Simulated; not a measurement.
A set of 12 reactions (ligand exchange), with CCSD(T)/CBS values in kJ/mol:

```
                                                                  reaction      ΔE
                        `N[SiH2]N[SiH2]N` + HCl → `N[SiH2]N[SiH2]Cl` + NH₃   -51.6
`[SiH3][SiH2][S][InH2]` + `O[SiH3]` → `[SiH3]O[SiH2][SiH3]` + `[SH][InH2]`   -29.9
                        `[OH][InH][CH2]Br` + HBr → `[OH][InH][Br]` + `CBr`  -154.7
                      `C=C[CH2][InH][F]` + H₂Se → `[F][InH][SeH]` + `C=CC`  -124.7
                        `CO[SiH](C)C#N` + H₂Se → `CO[SiH](C)[SeH]` + `C#N`   -23.0
    `N[CH]([SiH3])[InH2]` + `C=C(S)Cl` → `C=C(Cl)S[SiH3]` + `N[CH2][InH2]`   -58.6
                         `C[O][AlH][N](C)C` + H–F → `C[O][AlH][F]` + `CNC`  -100.1
                                     `CB(O)B(O)O` + H₂S → `CB(O)S` + `OBO`  -109.5
    `[OH][Ti]([F])([F])[Cl]` + `C[SeH]` → `C[Se][Ti]([OH])([F])[Cl]` + H–F    46.3
           `[OH][Ti]([F])([F])[Cl]` + H₂S → `[OH][Ti]([F])([F])[SH]` + HCl    54.8
                             `NB(O)[SiH2]Cl` + NH₃ → `NB(N)O` + `[SiH3]Cl`   -85.9
                          `[Li][O]C(C)(C)C` + HI → `[Li][I]` + `CC(C)(C)O`  -118.9
```

Computed with an electronic-structure code on PBE0-D4/def2-TZVP structures; ΔE is electronic, products minus reactants. CCSD(T)/CBS is the MP2 limit (def2-TZVPP, def2-QZVPP) plus CCSD(T) − MP2 in def2-TZVPP, frozen cores. This one scheme is used for every species. Functionals use def2-TZVPP. B3LYP here is the variant with VWN-RPA as its local correlation; programs differ in this. def2 core potentials past Kr. For Br, I, In, Li, Se, Ti outer-core shells are correlated without core-valence functions, which leaves a few kJ/mol of doubt a bond. Scalar relativity is left out up to krypton. Each species was taken in one conformer, which may not be the lowest.

Task: Give the mean, mean absolute and largest difference (level minus CCSD(T)/CBS, kJ/mol) for: r2SCAN-D4, PBE0-D4, B3LYP-D4, ωB97X-V, ωB97M-V, PBE, PBE0, MP2/def2-TZVPP, SCS-MP2/def2-TZVPP, CCSD(T)/def2-TZVPP, HF/def2-QZVPP, SCS-MP2/def2-QZVPP, HF/CBS(def2), MP2/CBS(def2). (An estimate is asked.)

Result: Computed: 
| level | mean | mean absolute | largest |
| --- | --- | --- | --- |
| r2SCAN-D4 | 0.4 | 4.3 | 20.4 |
| PBE0-D4 | 0.9 | 3.8 | 12.5 |
| B3LYP-D4 | 1.6 | 4.8 | 16.9 |
| ωB97X-V | 1.7 | 5.9 | 33.6 |
| ωB97M-V | 1.1 | 4.7 | 26.0 |
| PBE | 4.3 | 5.6 | 21.9 |
| PBE0 | 0.2 | 4.8 | 20.6 |
| MP2/def2-TZVPP | -0.8 | 3.1 | -8.0 |
| SCS-MP2/def2-TZVPP | -0.1 | 4.0 | 7.4 |
| CCSD(T)/def2-TZVPP | 2.3 | 3.1 | 9.1 |
| HF/def2-QZVPP | -8.9 | 23.1 | 52.4 |
| SCS-MP2/def2-QZVPP | -1.3 | 3.2 | -7.1 |
| HF/CBS(def2) | -8.8 | 23.2 | 52.6 |
| MP2/CBS(def2) | -3.1 | 4.5 | -16.3 |

The largest T1 diagnostic in the set is 0.024, for `[OH][Ti]([F])([F])[SH]` (customary mark 0.02).

CCSD(T)/CBS is a level of theory with its own doubt, and the functionals carry their triple-zeta basis error, so these figures describe this set and don't rank the functionals.

Wall-clock times of runs on species here (2 to 16 atoms): PBE0-D4/def2-TZVPP single point (42 runs), 0.15 to 6 s each on 2 to 4 threads, plus one NVIDIA H100 GPU for 3 of the runs; r2SCAN-D4/def2-TZVPP single point (42 runs), 0.45 to 8 s each on 2 to 4 threads, plus one NVIDIA H100 GPU for 3 of the runs; wB97X-V/def2-TZVPP single point (42 runs), 0.4 to 16 s each on 2 to 4 threads, plus one NVIDIA H100 GPU for 3 of the runs; CCSD(T)/def2-QZVPP single point (15 runs), 0.75 to 24 s each on 2 threads, plus one NVIDIA H100 GPU for 5 of the runs; CCSD(T)/def2-TZVPP single point (42 runs), 0.25 s to 17 min each on 2 to 4 threads, plus one NVIDIA H100 GPU for 6 of the runs; PBE0-D4/def2-TZVP vibrational analysis (35 runs), 1.2 s to 4 min each on 2 to 4 threads, plus one NVIDIA H100 GPU for one of the runs. They ran on various AMD EPYC, Arm Neoverse and Intel Xeon processors (where recorded). Some hosts and some GPUs were shared, and the program was a development build.
